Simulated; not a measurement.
**CoN (zincblende): from the first guess to the electronic structure**

What volume does CoN (zincblende) take, and is it a metal or an insulator at this level? The pressure is brought towards zero step by step, and the electronic structure follows. The start comes from a prototype table, not from a measured structure.

Computed with an electronic-structure code (DFT PBEsol, scalar-relativistic, plane waves, PAW, unless a step's input says otherwise).

## 1. The system as given

Symmetry: F-43m, No. 216, cubic system. The conventional cell has a = 4.711 Å, b = 4.711 Å, c = 4.711 Å, α = 90.00°, β = 90.00°, γ = 90.00°. Around Co (site symmetry -43m) lie 4 N at 2.04 Å. N (site symmetry -43m) is surrounded by 4 Co at 2.04 Å.

Coordinates:

```
CELL_PARAMETERS angstrom
0.00000 2.35536 2.35536
2.35536 0.00000 2.35536
2.35536 2.35536 0.00000
ATOMIC_POSITIONS crystal
Co 0.00000 0.00000 0.00000
N 0.25000 0.25000 0.25000
```

The moments start at Co 4.00 μB.

## 2. The first run

input.yaml reads:

```yaml
crystal:
  lattice:
    - [0.0, 2.3553581582, 2.3553581582]
    - [2.3553581582, 0.0, 2.3553581582]
    - [2.3553581582, 2.3553581582, 0.0]
  atoms:
    - { symbol: Co, position: [0.0, 0.0, 0.0], spin: 4.0 }
    - { symbol: "N", position: [0.25, 0.25, 0.25] }
basis:
  ecutwfc: 420
  ecutrho_ratio: 4
kpoints:
  mp_grid: { grid: [12, 12, 12] }
hamiltonian:
  xc: pbesol
scf:
  occupations: { method: gaussian, width: 0.05 }
output:
  forces: true
  stress: true
  eigenvalues: true
  populations: true
magnetization:
  spin_polarized: true
```

The program printed, shortened:

```text
Warning: where an SCF of this run starts from atoms to list the orders of its open shells, Co (site 0, from 0) starts with 3.00 μB on its 3d shell, in the place of the 4.00 μB that the deck gives it: its open shells can hold no more by Hund's first rule. To start from spheres of the given [...]
Warning: RAYON_NUM_THREADS=4 ignored (pool sized by the plan → 4); use --threads N
[...]
Pseudopotentials: kind: paw
Pseudopotential: Co, paw, valence charge 17, recommended cutoff 420 eV (normal), Co.paw
Pseudopotential: N, paw, valence charge 5, recommended cutoff 420 eV (normal), N.paw
Functional definition: PBEsol
[...]
Crystal: 2 atoms, lattice volume = 26.134 Å³
Basis set: ecut = 420 eV, 531 PW (Γ), exchange–correlation on 48×48×48 points (8 copies of the dense FFT grid, shifted against one another)
Bands: 17, of which v1, the nominal top of the filled ones, is band 11 counted from 1 (10 counted from 0)
Symmetry: 24 space group operations
Space group: F-43m (ITA 216), of the structure as read, at distance tolerance 3.0e-5 Å
Magnetic group: BNS 216.74 (UNI 1576), of the structure as read, at distance tolerance 3.0e-5 Å
k-points: 72 of 1728 (time reversal used)
[...]
Starting moments: Σ|m| = 4 μB on 1 of 2 sites
[...]
SCF iter   1: F=—  HF=-5469.529719 eV  |F-HF|=—  |Δ(HF+E_count)|=         —  Δρ=1.21e-1 (↑9.34e-2 ↓1.21e-1)  dr2=5.16e-1  dr2_m=2.60e0  M=1.691 μB ∫|m|=1.696 μB  β_m=0.30  ethr=2.32e-3  ⟨swp⟩=1.0  Hψ=14626  notcnv=0
[...]
SCF iter  16: F=-5470.068377 eV  HF=-5470.068377 eV  |F-HF|=1.90e-10  |Δ(HF+E_count)|=  4.27e-11  Δρ=6.77e-7 (↑6.77e-7 ↓4.27e-7)  dr2=2.19e-10  dr2_m=2.70e-11  M=0.246 μB ∫|m|=0.252 μB  ethr=4.48e-12  ⟨swp⟩=5.2  Hψ=8783  notcnv=0
[...]
SCF converged after 16 iterations
Magnetization: 0.2460 μB (11.1230 up, 10.8770 down)
Absolute magnetization: 0.2523 μB (∫|ρ↑−ρ↓|, with the PAW one-centre terms)
Spin contamination: 0.0031 ħ² per cell (⟨S²⟩ above its minimum at these occupations)
Per-site moments (μB) at R_I (Å): [(0.22803029066363653, 0.8414175000050023), (-0.0022460074724398307, 0.8414175000050023)]
Free energy (F): -5470.068377 eV
[...]
E sigma→0 (E₀):  -5470.067155 eV
Entropy (-TS):   -0.002445 eV (-1.222 meV/atom)
Fermi energy:    8.585202 eV
[...]
--- Forces (eV/Å), atoms counted from 1 ---
  atom   1  Co    -0.00000000     0.00000000    -0.00000000
  atom   2  N     -0.00000000     0.00000000     0.00000000
[...]
--- Stress (GPa, compression-positive) ---
      -43.824354       0.000000       0.000000
        0.000000     -43.824354      -0.000000
        0.000000      -0.000000     -43.824354
  P = ⅓ Tr σ = -43.8244 GPa (-438.244 kbar)
--- Band table (eV; the first three rows and the last of 144) ---
  k-point 0 ↑: bands = ["-86.3570", "-49.7597", "-49.7597", "-49.7597", "-6.2220", "4.5586", "4.5586", "4.5586", "7.3415", "7.3415", "10.7296", "10.7296", "10.7296", "11.0391", "21.7434", "21.7434", "21.7434"]
[...]
--- Löwdin populations: 2 sites ---
  site symbol       q [e]    m [muB]
     0     Co     16.1334     0.2351
     1      N      5.7379     0.0089
  spilling = 0.005847 (of n_electrons = 22.000000)
```

It took 6.9 s on 4 threads of an Arm CPU, shared host; peak memory 0.36 GiB.

In short: volume 13.067 Å³/atom, pressure -43.82 GPa, a metal on this mesh, moments in the atoms' spheres Co 0.23 μB.

## 3. Next volume: 11.760 Å³/atom

input.yaml reads:

```yaml
crystal:
  lattice:
    - [0.0, 2.2740732987, 2.2740732987]
    - [2.2740732987, 0.0, 2.2740732987]
    - [2.2740732987, 2.2740732987, 0.0]
  atoms:
    - { symbol: Co, position: [0.0, 0.0, 0.0], spin: 0.25 }
    - { symbol: "N", position: [0.25, 0.25, 0.25] }
basis:
  ecutwfc: 420
  ecutrho_ratio: 4
kpoints:
  mp_grid: { grid: [12, 12, 12] }
hamiltonian:
  xc: pbesol
scf:
  occupations: { method: gaussian, width: 0.05 }
output:
  forces: true
  stress: true
  eigenvalues: true
  populations: true
magnetization:
  spin_polarized: true
```

The program printed, shortened:

```text
Warning: RAYON_NUM_THREADS=4 ignored (pool sized by the plan → 4); use --threads N
[...]
[... 4 set-up lines as earlier in the session ...]
[...]
Crystal: 2 atoms, lattice volume = 23.520 Å³
Basis set: ecut = 420 eV, 459 PW (Γ), exchange–correlation on 48×48×48 points (8 copies of the dense FFT grid, shifted against one another)
Bands: 16, of which v1, the nominal top of the filled ones, is band 11 counted from 1 (10 counted from 0)
[... 1 set-up line as earlier in the session ...]
Space group: F-43m (ITA 216), of the structure as read, at distance tolerance 2.9e-5 Å
Magnetic group: BNS 216.74 (UNI 1576), of the structure as read, at distance tolerance 2.9e-5 Å
k-points: 72 of 1728 (time reversal used)
[...]
Starting moments: Σ|m| = 0.25 μB on 1 of 2 sites
[...]
WARN: the starting moments were not kept: the SCF closed with an absolute magnetisation of 1.4e-6 μB, where they sum to 0.25 μB in size (1 site). That is at most 0.1 of that sum. Measured as dr2_m measures the in/out step, that magnetisation stands 2.5e-12 eV from none, at or under the [...]
Absolute magnetization: 0.0000 μB (∫|ρ↑−ρ↓|, with the PAW one-centre terms)
Spin contamination: 0.0000 ħ² per cell (⟨S²⟩ above its minimum at these occupations)
Per-site moments (μB) at R_I (Å): [(8.49260860962418e-7, 0.812379664281107), (4.931584589587539e-7, 0.812379664281107)]
Free energy (F): -5470.751632 eV
[...]
E sigma→0 (E₀):  -5470.750349 eV
Entropy (-TS):   -0.002566 eV (-1.283 meV/atom)
Fermi energy:    10.245265 eV
[...]
--- Forces (eV/Å), atoms counted from 1 ---
  atom   1  Co    -0.00000000     0.00000000     0.00000000
  atom   2  N      0.00000000     0.00000000    -0.00000000
[...]
--- Stress (GPa, compression-positive) ---
      -38.932935      -0.000000       0.000000
        0.000000     -38.932935      -0.000000
        0.000000      -0.000000     -38.932935
  P = ⅓ Tr σ = -38.9329 GPa (-389.329 kbar)
--- Band table (eV; the first three rows and the last of 144) ---
  k-point 0 ↑: bands = ["-84.7598", "-48.1647", "-48.1647", "-48.1647", "-5.2985", "5.6970", "5.6970", "5.6970", "8.8677", "8.8677", "12.7457", "12.7457", "12.7457", "13.0864", "24.1206", "24.1206"]
[...]
--- Löwdin populations: 2 sites ---
  site symbol       q [e]    m [muB]
     0     Co     16.1383     0.0000
     1      N      5.7270     0.0000
  spilling = 0.006121 (of n_electrons = 22.000000)
```

Wall time 13 s (4 threads of an Arm CPU, shared host); peak memory 0.35 GiB.

Read off: volume 11.760 Å³/atom, pressure -38.93 GPa, no gap, no moment left.

## 4. Next volume: 10.584 Å³/atom

input.yaml reads:

```yaml
crystal:
  lattice:
    - [0.0, 2.1955936297, 2.1955936297]
    - [2.1955936297, 0.0, 2.1955936297]
    - [2.1955936297, 2.1955936297, 0.0]
  atoms:
    - { symbol: Co, position: [0.0, 0.0, 0.0], spin: 0.05 }
    - { symbol: "N", position: [0.25, 0.25, 0.25] }
basis:
  ecutwfc: 420
  ecutrho_ratio: 4
kpoints:
  mp_grid: { grid: [12, 12, 12] }
hamiltonian:
  xc: pbesol
scf:
  occupations: { method: gaussian, width: 0.05 }
output:
  forces: true
  stress: true
  eigenvalues: true
  populations: true
magnetization:
  spin_polarized: true
```

The program printed, shortened:

```text
Warning: RAYON_NUM_THREADS=4 ignored (pool sized by the plan → 4); use --threads N
[...]
[... 4 set-up lines as earlier in the session ...]
[...]
Crystal: 2 atoms, lattice volume = 21.168 Å³
Basis set: ecut = 420 eV, 411 PW (Γ), exchange–correlation on 48×48×48 points (8 copies of the dense FFT grid, shifted against one another)
Bands: 16, of which v1, the nominal top of the filled ones, is band 11 counted from 1 (10 counted from 0)
[... 1 set-up line as earlier in the session ...]
Space group: F-43m (ITA 216), of the structure as read, at distance tolerance 2.8e-5 Å
Magnetic group: BNS 216.74 (UNI 1576), of the structure as read, at distance tolerance 2.8e-5 Å
k-points: 72 of 1728 (time reversal used)
[...]
Starting moments: Σ|m| = 0.05 μB on 1 of 2 sites
[...]
WARN: the starting moments were not kept: the SCF closed with an absolute magnetisation of 4.2e-7 μB, where they sum to 0.05 μB in size (1 site). That is at most 0.1 of that sum. Measured as dr2_m measures the in/out step, that magnetisation stands 3.9e-13 eV from none, at or under the [...]
Spin contamination: 0.0000 ħ² per cell (⟨S²⟩ above its minimum at these occupations)
Per-site moments (μB) at R_I (Å): [(3.6000197989054225e-7, 0.7843439421293371), (9.171922717366455e-9, 0.7843439421293371)]
Free energy (F): -5471.251751 eV
[...]
E sigma→0 (E₀):  -5471.250736 eV
Entropy (-TS):   -0.002030 eV (-1.015 meV/atom)
Fermi energy:    12.075798 eV
[...]
--- Forces (eV/Å), atoms counted from 1 ---
  atom   1  Co    -0.00000000     0.00000000    -0.00000000
  atom   2  N      0.00000000     0.00000000    -0.00000000
[...]
--- Stress (GPa, compression-positive) ---
      -27.778364       0.000000       0.000000
        0.000000     -27.778364      -0.000000
        0.000000      -0.000000     -27.778364
  P = ⅓ Tr σ = -27.7784 GPa (-277.784 kbar)
--- Band table (eV; the first three rows and the last of 144) ---
  k-point 0 ↑: bands = ["-83.1487", "-46.5550", "-46.5550", "-46.5550", "-4.2762", "6.8812", "6.8812", "6.8812", "10.4526", "10.4526", "14.8940", "14.8940", "14.8940", "15.3295", "26.6874", "26.6874"]
[...]
--- Löwdin populations: 2 sites ---
  site symbol       q [e]    m [muB]
     0     Co     16.1462     0.0000
     1      N      5.7127     0.0000
  spilling = 0.006415 (of n_electrons = 22.000000)
```

It took 4.8 s on 4 threads of an Arm CPU, shared host; peak memory 0.34 GiB.

In short: volume 10.584 Å³/atom, pressure -27.78 GPa, no gap, no moment left.

(Continued in part 2 of 2.)
